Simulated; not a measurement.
Level of theory: DFT PBE, scalar-relativistic, plane waves, PAW. All cells share a 420 eV cutoff and Γ-centred k meshes spaced about 0.3 Å⁻¹ or finer (0.25 for metals, 2π included). No spin polarisation.

These are static total energies at zero pressure.

Compare these two cells of Hf2Pd2Se2Br2O3, each relaxed at this level.

A. Space group P1 (No. 1), triclinic, a = 5.761 Å, b = 5.870 Å, c = 6.872 Å, α = 96.3°, β = 102.5°, γ = 95.1°. Around Hf on its first site lie 3 O at 2.03–2.08 Å, 2 Se at 2.68–2.78 Å, 1 Br at 2.79 Å and 1 Hf at 3.18 Å; Pd on its first site is surrounded by 1 O at 2.15 Å, 1 Br at 2.41 Å, 1 Se at 2.46 Å, 1 Br at 2.69 Å and 1 Se at 2.93 Å; Se on its first site has 1 Pd at 2.46 Å and 2 Hf at 2.78–2.80 Å; around Br on its first site lie 2 Pd at 2.41–2.55 Å and 1 Hf at 2.79 Å; around O on its first site lie 2 Hf at 2.03 Å and 1 Pd at 2.15 Å; 6 more sites not described.

B. Space group Cm (No. 8), monoclinic, a = 7.514 Å, b = 7.952 Å, c = 8.630 Å, β = 94.7°. Hf is surrounded by 3 O at 1.96–1.99 Å, 1 Se at 2.68 Å and 1 Se at 2.94 Å; Pd on its first site is surrounded by 2 Se at 2.44–2.52 Å, 2 Br at 2.55 Å, 1 Pd at 2.78 Å and 2 Br at 2.94 Å; Se on its first site has 1 Pd at 2.52 Å and 2 Hf at 2.68 Å; Br is surrounded by 2 Pd at 2.51–2.55 Å and 1 Pd at 2.94 Å; O on a site of symmetry m has 2 Hf at 1.96 Å; 3 more sites not described.

Question: Which form is favoured at zero pressure, and by what margin per atom?

Answer: A is lower, by 63 meV/atom. A has space group P1 (No. 1), 20.4 Å³/atom and a gap of 0.17 eV on its mesh; B has space group Cm (No. 8), 23.4 Å³/atom and no gap. Counting Br, O or Se atoms around Hf and Pd (for each partner element, those within 1.25 times its shortest distance or 1.15 times the sum of covalent radii, where it is the nearest in units of that sum or under 1.3; a plus sign parts groups by distance over the sum of covalent radii; a slash parts the counts of unlike sites), A has Hf 6, Pd 4/5 and B has Hf 5, Pd 3/4+2. The denser one is the lower, and pressure would at first widen the difference. Both come from trial cells of a structure search, whose lowest cell (Cm, 30.0 Å³/atom) lies 146 meV/atom below the lower of the two.

These runs have no spin–orbit coupling, which can matter for Hf. Kohn–Sham gaps at this level usually fall short of measured ones. Trial moments fell under 0.15 μB along the way in Cm; another start might hold them. Small gaps are read on the mesh alone, and bands can cross between its points. Cells relaxed within their symmetry can be saddle points. Some structure types and database cells were kept out of the candidates from the start, so a known form may be missing.

Wall times with 11 atoms in the input, where recorded: PBE single point (2 runs), 15 s each; PBE cell relaxation (3 runs), 22 to 52 s each. They ran on 5 threads of AMD EPYC 9R45 (Zen 5). Launch command: `dft run input.yaml --threads 5 --pin off --max-ram 17920MiB --backend cpu --events-out ev --progress --plain --runs-dir out`. Each time covers all that its run computed. The hosts were shared with other jobs. The program was a development build.
